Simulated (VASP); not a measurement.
## Ti2AlC: relaxation of cell and atoms with r2SCAN

Ti2AlC:

```
Ti Al C
1.0
     3.04000    0.00000    0.00000
    -1.52000    2.63272    0.00000
     0.00000    0.00000   13.59000
Ti Al C
4 2 2
Direct
  0.33333 0.66667 0.08400
  0.66667 0.33333 0.91600
  0.66667 0.33333 0.58400
  0.33333 0.66667 0.41600
  0.33333 0.66667 0.75000
  0.66667 0.33333 0.25000
  0.00000 0.00000 0.00000
  0.00000 0.00000 0.50000
```

The cell was built by a generator and needn't be a form met in nature.

```yaml
Program: VASP 6.6.1
Task: relaxation of cell and atoms
Functional: r2SCAN
Potentials_or_basis: VASP PAW PBE potentials, release 64 (Ti_sv, Al, C)
Cutoff: 600 eV
k_mesh: 16 × 16 × 4
Occupations: methfessel-paxton, width 0.2 eV
Spin: no spin polarisation
Further_INCAR_settings: ALGO = Normal; EDIFF = 1e-06; IBRION = 2; EDIFFG = -0.02; NSW = 60; ISIF = 3
```

```json
{"Relaxed volume": "13.88 Å³/atom", "Relaxed cell": "a = 3.059 Å, b = 3.059 Å, c = 13.700 Å, α = 90.00°, β = 90.00°, γ = 120.00°", "Space group after relaxing (to 0.05 Å)": "P6_3/mmc (No. 194)", "Energy gained by relaxing": "2.9 meV/atom", "Ionic steps": "5", "Pressure after relaxing": "0.0 GPa", "Band gap on the k mesh": "none (metal or under the smearing width)"}
```

Stress tensor (GPa, compression positive):
```
-0.12  0.00  0.00
 0.00 -0.12  0.00
 0.00  0.00  0.13
```

Step by step:
| step | energy change (eV) | largest force (eV/Å) | pressure (GPa) | volume (Å³) |
| --- | --- | --- | --- | --- |
| 1 | 0.0000 | 0.1538 | 3.43 | 108.77 |
| 2 | 0.0172 | 0.4338 | -4.03 | 113.41 |
| 3 | -0.0217 | 0.1080 | 0.10 | 110.72 |
| 4 | -0.0229 | 0.0225 | -0.02 | 110.94 |
| 5 | -0.0230 | 0.0005 | -0.04 | 111.00 |

Final structure:
```
Ti Al C
1.0
     3.05873    0.00000    0.00000
    -1.52937    2.64894    0.00000
     0.00000    0.00000   13.69974
Ti Al C
4 2 2
Direct
  0.33333 0.66667 0.08383
  0.66667 0.33333 0.91617
  0.66667 0.33333 0.58383
  0.33333 0.66667 0.41617
  0.33333 0.66667 0.75000
  0.66667 0.33333 0.25000
  0.00000 0.00000 0.00000
  0.00000 0.00000 0.50000
```

Levels at points of the mesh, in eV from the Fermi level:
```csv
k point,band 30,band 31,band 32,band 33,band 34,band 35
"(0.00, 0.00, 0.00)",0.81,1.05,1.05,1.07,1.07,1.85
"(0.50, 0.00, 0.00)",-1.27,-0.90,-0.88,1.72,2.23,2.27
"(0.00, 0.00, 0.50)",0.65,1.06,1.06,1.06,1.06,1.87
"(0.50, 0.00, 0.50)",-1.29,-0.89,-0.89,1.99,1.99,2.37
```

Run time: 7.5 min on 8 MPI ranks on Intel(R) Xeon(R) 6975P-C (Granite Rapids), on a shared host, peak memory 0.58 GiB a rank.

Caveat: the PAW data sets were made with another functional, which shifts forces and pressure a little.
